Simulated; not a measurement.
All numbers below come from DFT PBE, scalar-relativistic, plane waves, PAW. Settings: cutoff 420 eV, Γ-centred meshes spaced at most about 0.3 Å⁻¹, and about 0.25 Å⁻¹ or finer for metals (2π included), Gaussian smearing. No spin polarisation.

All energies are static (0 K, no zero-point motion).

Two forms of Sb₂O were relaxed alike.

A.

```
Sb O
1.0
    -2.20076    2.20076    3.99488
     2.20076   -2.20076    3.99488
     2.20076    2.20076   -3.99488
Sb O
2 1
Direct
  0.25201 0.25201 0.00000
  0.74799 0.74799 0.00000
  0.50000 0.50000 0.00000
```

B.

```
Sb O
1.0
     2.39774   -4.09979    0.00000
     2.39774    4.09979    0.00000
    -2.28712    0.00000    7.97614
Sb O
4 2
Direct
  0.12366 0.76051 0.54262
  0.43060 0.49927 0.75841
  0.49927 0.43060 0.25841
  0.76051 0.12366 0.04262
  0.82726 0.85713 0.19885
  0.85713 0.82726 0.69885
```

**Question.** Which would you expect to be lower, and how large is the difference?

**Answer.** A is lower, by 14 meV/atom. A has space group I4/mmm (No. 139), 25.8 Å³/atom and no gap on its mesh; B has space group Cc (No. 9), 26.1 Å³/atom and no gap. B holds Sb–Sb bonds in all directions (shortest 2.92 Å); in A the shortest Sb–Sb distance is 3.11 Å, near bonding range too. In A, Sb is surrounded by 1 O at 1.98 Å; O has 2 Sb at 1.98 Å. In B, Sb on its first site has 1 O at 2.03 Å, 3 Sb at 2.92–3.19 Å and 1 O at 3.20 Å; Sb on its second site is surrounded by 1 O at 2.04 Å, 1 O at 2.92 Å and 3 Sb at 2.92–3.19 Å; O is surrounded by 2 Sb at 2.03–2.04 Å. Both come from invented guesses.

For metals, differences of a few meV/atom aren't resolved. Spin–orbit coupling, which can matter for Sb, is left out. Cells relaxed within their symmetry can be saddle points.
